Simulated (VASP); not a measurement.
Runs of VASP 6.6.1 on Ta2N3. It takes space group Ia-3 (No. 206, cubic). The conventional cell has a = 9.830 Å, b = 9.830 Å, c = 9.830 Å, α = 90.00°, β = 90.00°, γ = 90.00°. Ta (site symmetry 2) is surrounded by 6 N at 2.05 to 2.17 Å. Ta (site symmetry -3) is surrounded by 6 N at 2.11 Å. Around N (site symmetry 1) lie 4 Ta at 2.05 to 2.17 Å. The cell was built by a generator and needn't be a form met in nature.

```tsv
level	potentials or basis	gap on the mesh (eV)	pressure (GPa)	relaxed volume (Å³/atom)
LDA	VASP PAW LDA potentials, release 64 (Ta_pv, N)	none	0.0	(a)
PBEsol	VASP PAW PBE potentials, release 64 (Ta_pv, N)	none	0.0	-
PBE	VASP PAW PBE potentials, release 64 (Ta_pv, N)	none	0.0	11.81
PBE+D3(BJ)	VASP PAW PBE potentials, release 64 (Ta_pv, N)	none	0.0	11.60
```

Alike in all rows: task relaxation of cell and atoms; no spin polarisation; cell relaxed; k mesh 4 × 4 × 4; cutoff (eV) 600; smearing gaussian 0.03 eV.

Task: Fill in the values left out.

Result: (a) 11.32.

Caveats: the relaxation stopped at its first step, so nothing moved (some runs); the PAW data sets were made with another functional, which shifts forces and pressure a little (some runs); pairwise dispersion overbinds metals, which lowers pressure and volume (some runs).

A k mesh can miss the band edges, and the runs leave out spin-orbit coupling on Ta.

A gap of «none» marks a metal or a gap under the smearing width.

Wall-clock times with 40 atoms in the input: PBEsol cell relaxation, 4.1 min; PBE cell relaxation, 12 min; PBE+D3(BJ) cell relaxation, 20 min; LDA cell relaxation, 35 min. They ran on 8 MPI ranks of Intel Xeon 6975P-C (Granite Rapids) or Intel Xeon Platinum 8488C (Sapphire Rapids). Launch command: `mpirun -np 8 vasp_std > vasp.out`. This isn't a like-for-like benchmark. The hosts were shared with other jobs.
